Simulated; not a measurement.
input.yaml

```yaml
crystal:
  lattice:
    - [14.0, 0.0, 0.0]
    - [0.0, 14.4, 0.0]
    - [0.0, 0.0, 14.8]
  atoms:
    - { symbol: W, position: [0.5, 0.5, 0.5], spin: 6.0 }
  symmetry: { detect: false, time_reversal: true }
hamiltonian:
  xc: lda
  pseudopotentials:
    kind: paw
    paw:
      W: "pseudopotentials/W.paw"
basis:
  ecutwfc: 420
  fft_grid_basis: typed
kpoints:
  mp_grid: { grid: [1, 1, 1], shift: [0, 0, 0] }
magnetization:
  spin_polarized: true
scf:
  occupations: { method: fermi_dirac, width: 0.01 }
```

Terminal output

```
Warning: the record states the generating functional pbe (its physics header spells it `PBE`), which answers neither for hamiltonian.xc's functional nor for the lda family's — results may be inconsistent (PPs are generated against a specific XC)
Warning: where an SCF of this run starts from atoms to list the orders of its open shells, W (site 0, from 0) starts with 4.00 μB on its 5d shell, in the place of the 6.00 μB that the deck gives it: its open shells can hold no more by Hund's first rule. To start from spheres of the given moment, type scf.initial_density.shell_occupations: []
Engine: dft, aarch64-unknown-linux-gnu
Pseudopotentials: kind: paw
Pseudopotential: W, paw, valence charge 14, recommended cutoff 420 eV (normal) 
Functional definition: SPW92
  exchange = slater_x
  correlation = pw_c
Crystal: 1 atoms, lattice volume = 2983.680 Å³
Basis set: ecut = 420 eV, 58327 PW (Γ)
Bands: 14, of which v1, the nominal top of the filled ones, is band 7 counted from 1 (6 counted from 0)
Symmetry: 1 space group operations
k-points: 1
Non-local potential: W, projectors of the file, l = 0: 3, l = 1: 2, l = 2: 2, l = 3: 1
PAW form: soft (Blöchl's): semilocal exchange-correlation on the pseudo side does not see the compensation charge
PAW frozen core: W, regenerated for the run's functional, and the local potential with it (the file was generated under x = pbe(κ = 0.804, μ = 0.2195149727645171), c = pbe(β = 0.06672455060314922))
PAW one-centre angular grid: W, 590 points (default); XC on 64 Gauss nodes
Initial density: superposition of atomic densities (neutral atoms: chi_scale 0, normalization atom)
Starting moments: Σ|m| = 6 μB on 1 of 1 site
Initial wavefunctions: pseudopotential atomic-orbital guess
Functional: x = slater, c = lda
iter 1 solved again at ethr=1.70e-3 eV; its pass at ethr=3.10e-3 eV (dr2=2.37e-1 eV) is discarded
SCF iter   1: F=—  HF=-10119.214116 eV  |F-HF|=—  |Δ(HF+E_count)|=         —  Δρ=2.26e-3 (↑2.26e-3 ↓9.57e-4)  dr2=2.39e-1  dr2_m=5.67e-2  M=4.628 μB ∫|m|=4.633 μB  β_m=0.30  ethr=1.70e-3  ⟨swp⟩=1.0  Hψ=229  notcnv=0
Mixer restart at iter 1: flushing history
spin=Collinear: Resta preconditioning applied to the charge; magnetization (m = ρ↑ − ρ↓) channel mixes plain (no charge-response kernel on spin).
SCF iter   2: F=—  HF=-10119.283514 eV  |F-HF|=—  |Δ(HF+E_count)|=   6.94e-2  Δρ=1.42e-3 (↑1.42e-3 ↓7.75e-4)  dr2=5.99e-2  dr2_m=2.88e-2  M=4.718 μB ∫|m|=4.723 μB  β_m=0.47  ethr=1.70e-3  ⟨swp⟩=2.0  Hψ=42  notcnv=0
SCF iter   3: F=—  HF=-10119.379090 eV  |F-HF|=—  |Δ(HF+E_count)|=   9.56e-2  Δρ=1.22e-3 (↑1.22e-3 ↓7.74e-4)  dr2=3.88e-2  dr2_m=2.40e-2  M=5.186 μB ∫|m|=5.191 μB  β_m=0.14  ethr=4.28e-4  ⟨swp⟩=3.0  Hψ=63  notcnv=0
SCF iter   4: F=—  HF=-10119.469755 eV  |F-HF|=—  |Δ(HF+E_count)|=   9.07e-2  Δρ=9.58e-4 (↑9.58e-4 ↓7.46e-4)  dr2=8.77e-3  dr2_m=1.82e-2  M=5.536 μB ∫|m|=5.540 μB  β_m=0.87  ethr=2.77e-4  ⟨swp⟩=3.5  Hψ=63  notcnv=0
SCF iter   5: F=—  HF=-10119.659750 eV  |F-HF|=—  |Δ(HF+E_count)|=   1.90e-1  Δρ=1.86e-4 (↑1.86e-4 ↓1.14e-4)  dr2=2.99e-4  dr2_m=5.54e-4  M=6.000 μB ∫|m|=6.004 μB  β_m=0.90  ethr=6.26e-5  ⟨swp⟩=4.5  Hψ=96  notcnv=0
...
SCF iter  13: F=-10119.665843 eV  HF=-10119.665842 eV  |F-HF|=7.91e-8  |Δ(HF+E_count)|=   3.43e-7  Δρ=6.46e-8 (↑6.46e-8 ↓4.83e-8)  dr2=3.21e-10  dr2_m=6.21e-11  M=6.000 μB ∫|m|=6.004 μB  β_m=0.85  ethr=8.41e-12  ⟨swp⟩=1.0  Hψ=89  notcnv=0
Mixer restart at iter 13: flushing history
SCF iter  14: F=—  HF=-10119.665814 eV  |F-HF|=—  |Δ(HF+E_count)|=         —  Δρ=1.89e-8 (↑1.81e-8 ↓1.89e-8)  dr2=3.90e-11  dr2_m=5.13e-12  M=6.000 μB ∫|m|=6.004 μB  β_m=0.85  ethr=2.09e-7  ⟨swp⟩=2.5  Hψ=46  notcnv=0  defer=4
iter 15 did not close the SCF: its close was put off for the readings that it lacked (scf_convergence_deferred on its scf_iter line)
SCF iter  15: F=-10119.665814 eV  HF=-10119.665814 eV  |F-HF|=1.09e-11  |Δ(HF+E_count)|=   5.69e-7  Δρ=1.06e-8 (↑1.06e-8 ↓5.14e-9)  dr2=1.72e-11  dr2_m=8.42e-13  M=6.000 μB ∫|m|=6.004 μB  β_m=0.71  ethr=1.00e-12  ⟨swp⟩=2.0  Hψ=49  notcnv=0
iter 16 did not close the SCF: its close was put off for the readings that it lacked (scf_convergence_deferred on its scf_iter line)
SCF iter  16: F=-10119.665814 eV  HF=-10119.665814 eV  |F-HF|=7.28e-12  |Δ(HF+E_count)|=  5.46e-12  Δρ=2.60e-9 (↑2.60e-9 ↓1.84e-9)  dr2=2.13e-13  dr2_m=1.04e-13  M=6.000 μB ∫|m|=6.004 μB  β_m=0.75  ethr=1.00e-12  ⟨swp⟩=1.0  Hψ=72  notcnv=0
iter 17 did not close the SCF: its close was put off for the readings that it lacked (scf_convergence_deferred on its scf_iter line)
SCF iter  17: F=-10119.665814 eV  HF=-10119.665814 eV  |F-HF|=3.64e-12  |Δ(HF+E_count)|=  5.46e-12  Δρ=6.91e-10 (↑6.91e-10 ↓2.44e-10)  dr2=1.32e-14  dr2_m=5.26e-15  M=6.000 μB ∫|m|=6.004 μB  β_m=0.82  ethr=1.00e-12  ⟨swp⟩=1.0  Hψ=64  notcnv=0
iter 18 did not close the SCF: its close was put off for the readings that it lacked (scf_convergence_deferred on its scf_iter line)
SCF iter  18: F=-10119.665814 eV  HF=-10119.665814 eV  |F-HF|=5.46e-12  |Δ(HF+E_count)|=  1.82e-12  Δρ=2.18e-10 (↑2.18e-10 ↓7.15e-11)  dr2=2.57e-15  dr2_m=3.20e-16  M=6.000 μB ∫|m|=6.004 μB  β_m=0.72  ethr=1.00e-12  ⟨swp⟩=1.0  Hψ=64  notcnv=0
iter 19 did not close the SCF: its close was put off for the readings that it lacked (scf_convergence_deferred on its scf_iter line)
SCF iter  19: F=-10119.665814 eV  HF=-10119.665814 eV  |F-HF|=1.82e-12  |Δ(HF+E_count)|=  1.82e-12  Δρ=8.63e-11 (↑8.63e-11 ↓3.27e-11)  dr2=1.51e-16  dr2_m=8.02e-17  M=6.000 μB ∫|m|=6.004 μB  β_m=0.86  ethr=1.00e-12  ⟨swp⟩=1.0  Hψ=64  notcnv=0
SCF iter  20: F=-10119.665814 eV  HF=-10119.665814 eV  |F-HF|=1.82e-12  |Δ(HF+E_count)|=    0.00e0  Δρ=4.18e-11 (↑4.18e-11 ↓4.23e-12)  dr2=1.17e-16  dr2_m=1.19e-17  M=6.000 μB ∫|m|=6.004 μB  ethr=1.00e-12  ⟨swp⟩=1.0  Hψ=64  notcnv=0
SCF 1 converged in 20 iterations: F = -10119.665814 eV  dr2 = 1.17e-16
iteration 20: the least curvature of the free energy that was read at this close is 0.875 (0.947 in the run's own bands): not negative
SCF converged after 20 iterations
Magnetization: 6.0000 μB (10.0000 up, 4.0000 down)
Absolute magnetization: 6.0038 μB (∫|ρ↑−ρ↓|, with the PAW one-centre terms)
Spin contamination: 0.0007 ħ² per cell (⟨S²⟩ above its minimum at these occupations)
Per-site moments (μB) at R_I (Å): [(5.999947835869093, 5.775)]
Free energy (F): -10119.665814 eV
Harris-Foulkes:  -10119.665814 eV  (|F-HF|=1.82e-12)
Internal energy: -10119.665814 eV  (E = F + TS)
E sigma→0 (E₀):  -10119.665814 eV
Fermi energy:    -3.700677 eV
--- Per-component energies (eV) ---
  E_band       = -423.232998
  E_kinetic    = 450.971237
  E_local      = -2948.962533  (includes V_loc(G=0)·N_el)
  E_nonlocal   = 14.254747
  E_hartree    = 1212.607877
  E_xc         = -258.558364
  E_vxc        = -231.175273  (∫ρ·V_xc dr)
  E_paw        = -8312.360169  (= ΣΔE_a)
  E_vpaw       = -133.536865  (= ΣTr[D̂ρ^β])
  E_aug_tail   = -0.000066  (compensation charges beyond the density's cutoff)
  E_ewald      = -277.901696
  E_core_change = 0.283153  (= ΣΔE_core)
  E_smearing   = -0.000000  (= −TS)
  E_closure    = -0.000000  (closes the sum)
  Σ components = -10119.665814   (vs F -10119.665814, Δ=0.00e0)
--- Band table (eV) ---
  k-point 0 ↑: bands = ["-77.2590", "-41.7652", "-41.7652", "-41.7652", "-5.8177", "-4.0781", "-4.0781", "-4.0781", "-4.0781", "-4.0781", "-1.3792", "-1.3786", "-1.3778", "-0.0299"]
  k-point 0 ↓: bands = ["-75.6332", "-39.6123", "-39.6123", "-39.6123", "-3.3393", "-1.2272", "-1.2271", "-1.2268", "-1.2268", "-1.2268", "-0.1429", "-0.1370", "-0.1300", "0.0649"]
```

Command:

```sh
dft run input.yaml --threads 4 --pin off --max-ram 8192MiB --backend cpu --events-out ev --progress --plain --runs-dir out
```

On 4 threads of Arm Neoverse V1 (shared host) this took about 21 s of wall time and 79 s of CPU time, with 1.4 GiB at the peak.
